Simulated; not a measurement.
Ionisation potentials (IP, minus the valence top) and electron affinities (EA, minus the conduction bottom) of 2H monolayers, computed with an electronic-structure code on cells relaxed with r2SCAN. These are one-electron levels of isolated sheets against the vacuum level; interface dipoles and quasiparticle corrections are left out. Computed values alone, no measurements; non-magnetic cells, some hypothetical.

```csv
sheet,a (Å),"IP, r2SCAN (eV)","EA, r2SCAN (eV)","IP, HSE06 (eV)","EA, HSE06 (eV)"
TiO2,2.863,8.94,7.40,9.76,7.10
ZrO2,3.131,8.48,6.35,9.30,6.14
HfO2,3.096,8.55,6.06,9.38,5.83
```

Band edges with HSE06: TiO2 K–Γ (0.58) → (0.240, 0.245, 0); ZrO2 (0.156, 0.161, 0) → K–Γ (0.20); HfO2 K–Γ (0.53) → K–Γ (0.23).

Q: How do the edges move across the family with HSE06?

A: The IP runs from 9.30 eV (ZrO2) to 9.76 eV (TiO2), a span of 0.46 eV; the EA spans 1.27 eV. In order of IP: ZrO2, HfO2, TiO2.

Spin-orbit coupling is left out, which matters wherever the heavy atoms make up the band edges.

Where an edge lies off the special points, it is a point of the mesh or the k point where a search put PBE's edge or least direct gap, reused for the other functionals, whose own edges may lie a little apart.

Coordinates of k points refer to the reciprocal vectors of the primitive cell of the runs.

The meshes of the hybrids are coarse, so their gaps aren't converged to the digits shown.

Timing: 15 timed runs behind this (inputs of 3 atoms) needed 4.4 to 47 s of wall time each (median 9 s), on 2 threads of AMD EPYC 7R13 (Zen 3), plus one NVIDIA H100 GPU for 9 of the runs. The hosts were shared, and the program was a development build.
